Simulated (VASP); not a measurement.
HRh:

```
H Rh
1.0
     0.00000    2.07553    2.07553
     2.07553    0.00000    2.07553
     2.07553    2.07553    0.00000
H Rh
1 1
Direct
  0.00000 0.00000 0.00000
  0.75000 0.75000 0.75000
```

The cell was built by a generator and needn't be a form met in nature.

- Program: VASP 6.6.1
- Task: relaxation of cell and atoms
- Functional: revPBE
- Dispersion: D4
- Potentials or basis: VASP PAW PBE potentials, release 64 (H, Rh_pv)
- Cutoff: 600 eV
- k mesh: 11 × 11 × 11
- Occupations: fermi-dirac, width 0.05 eV
- Spin: no spin polarisation

At the start: pressure -10.8 GPa; volume 8.94 Å³/atom.

**Question.** Where does the relaxation end?

**Answer.** Over 3 steps the energy falls by 17.4 meV/atom and the volume is 8.45 Å³/atom (-5.5 %); space group F-43m (No. 216, to 0.05 Å).

Step by step:
| step | energy change (eV) | largest force (eV/Å) | pressure (GPa) | volume (Å³) |
| --- | --- | --- | --- | --- |
| 1 | 0.0000 | 0.0000 | -10.80 | 17.88 |
| 2 | -0.0223 | 0.0000 | 7.73 | 16.37 |
| 3 | -0.0348 | 0.0000 | -0.03 | 16.91 |

Final structure:
```
H Rh
1.0
     0.00000    2.03708    2.03708
     2.03708    0.00000    2.03708
     2.03708    2.03708    0.00000
H Rh
1 1
Direct
  0.00000 0.00000 0.00000
  0.75000 0.75000 0.75000
```

Caveat: the PAW data sets were made with another functional, which shifts forces and pressure a little; pairwise dispersion overbinds metals, which lowers pressure and volume.

Run time: the revPBE+D4 cell relaxation behind this (2 atoms in its input) took 15 s of wall time on one MPI rank of Intel Xeon 6975P-C (Granite Rapids). Launch command: `mpirun -np 1 vasp_std > vasp.out`. The host was shared with other jobs, which can slow a run.
